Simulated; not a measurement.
# TaCo3: the cost of one run

Program: an electronic-structure code. Level of theory: DFT PBE, scalar-relativistic, plane waves, PAW. These are calculated values, not measurements.

### Step 1. The system as given

The structure is hexagonal, space group P-6m2 (No. 187). Conventional cell: a = 3.319 Å, b = 3.319 Å, c = 5.450 Å, α = 90.00°, β = 90.00°, γ = 120.00°. Ta (site symmetry -6m2) has 6 Co at 2.31 Å as nearest neighbours. Co (site symmetry 3m) is surrounded by 3 Ta at 2.31 Å and 4 Co at 2.39 to 2.60 Å. Co (site symmetry -6m2) is surrounded by 6 Co at 2.39 Å.

Coordinates:

```xyz
4
Lattice="3.3191 0.0000 0.0000 -1.6596 2.8744 0.0000 0.0000 0.0000 5.4502" Properties=species:S:1:pos:R:3 pbc="T T T"
Ta    1.6596    0.9581    0.0000
Co    0.0000    1.9163    4.1515
Co    0.0000    1.9163    1.2987
Co    0.0000    0.0000    2.7251
```

A structure generator made this guess: random cell by space group and Wyckoff sites (P-6m2, No. 187). Its size is a rough estimate.

### Step 2. The guess as it stands, on a coarse mesh

Contents of input.yaml:

```yaml
crystal:
  lattice:
    - [3.31912599, 0.0, 0.0]
    - [-1.65956299, 2.87444742, 0.0]
    - [0.0, 0.0, 5.45021092]
  atoms:
    - { symbol: Ta, position: [0.66666667, 0.33333333, 0.0] }
    - { symbol: Co, position: [0.33333333, 0.66666667, 0.76172139], spin: 3.0 }
    - { symbol: Co, position: [0.33333333, 0.66666667, 0.23827861], spin: 3.0 }
    - { symbol: Co, position: [0.0, 0.0, 0.5], spin: 3.0 }
basis:
  ecutwfc: 420
kpoints:
  mp_grid: { grid: [6, 6, 4] }
hamiltonian:
  xc: pbe
scf:
  occupations: { method: gaussian, width: 0.1 }
  lower_state_search: "off"
output:
  forces: true
  stress: true
  eigenvalues: true
  populations: true
magnetization:
  spin_polarized: true
```

The run is started by

```bash
> dft run input.yaml --threads 4 --pin off --max-ram 8192MiB --backend cpu --events-out ev --progress --plain --runs-dir out
```

What time and memory should one allow on 4 threads of Arm Neoverse V2, shared host?

About 3.6 s, with a peak of 0.39 GiB.
